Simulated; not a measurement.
An ordered 6-atom cell of Si2Sn on the diamond lattice (P-3m1), relaxed with r2SCAN. It is trigonal, P-3m1 (No. 164); a = 4.018 Å, c = 10.342 Å in the conventional setting, 24.10 Å³ an atom. Around Si lie 3 Si at 2.41 Å and 1 Sn at 2.60 Å; around Si lie 4 Si at 2.35–2.41 Å; around Sn lie 1 Si at 2.60 Å and 3 Sn at 2.74 Å.

```yaml
crystal:
  lattice:
    - [4.01839, 0.00000, 0.00000]
    - [-2.00920, 3.48003, 0.00000]
    - [0.00000, 0.00000, 10.34168]
  atoms:
    - { symbol: Si, position: [0.33333, 0.66667, 0.67859] }
    - { symbol: Si, position: [0.00000, 0.00000, 0.38622] }
    - { symbol: Sn, position: [0.66667, 0.33333, 0.07032] }
    - { symbol: Si, position: [0.00000, 0.00000, 0.61378] }
    - { symbol: Si, position: [0.66667, 0.33333, 0.32141] }
    - { symbol: Sn, position: [0.33333, 0.66667, 0.92968] }
```

The questions ask for values computed with an electronic-structure code on this geometry. No magnetic order and no zero-point or thermal motion; the cell was built from a prototype and may be hypothetical.

Given (12×12×4 mesh): With PBE the bands overlap by 0.86 eV (counted from 1, band 22 peaks at A and band 23 bottoms out at k = (0, 0.417, 1/4)): no gap.

Q: Estimate the gap with PBE+SOC on 12×12×4.

A: PBE+SOC gives no gap: the lowest nominally empty band dips 0.80 eV below the top of the last filled one (its bottom at k = (0, 0.417, 1/4), the top at Γ–A (0.50 of the way from Γ)), so the cell is a metal or semimetal at this level.

Q: Estimate the gap with r2SCAN on 12×12×4.

A: With r2SCAN the bands overlap by 0.96 eV (counted from 1, band 22 peaks at Γ–A (0.50 of the way from Γ) and band 23 bottoms out at k = (0, 0.417, 1/4)): no gap.

Q: What do these levels agree on?

A: No level opens a gap, but no hybrid is among them, and semilocal functionals can close a real gap.

Only the levels marked +SOC include spin-orbit coupling.

Where an edge lies off the special points, it is a point of the mesh or the k point where a search put PBE's edge or least direct gap, reused for the other functionals, whose own edges may lie a little apart; PBE's own value is read along its path and can be a few hundredths of an eV high.

Coordinates of k points refer to the reciprocal vectors of the primitive cell of the runs.

Time and hardware: 5 timed runs behind this (inputs of 6 atoms) needed 4 to 25 s of wall time each (median 12 s), on 4 threads of Intel Xeon 6975P-C (Granite Rapids). Among them: PBE band structure, 4 s; r2SCAN single point, 6.8 s; r2SCAN relaxation, 12 s; PBE relaxation, 25 s. Launch command: `dft run input.yaml --threads 4 --pin off --max-ram 6451MiB --backend cpu --events-out ev --progress --plain --runs-dir out`. The times give a sense of scale, and aren't a controlled comparison. The hosts were shared, so the times are rough. The program was a development build.
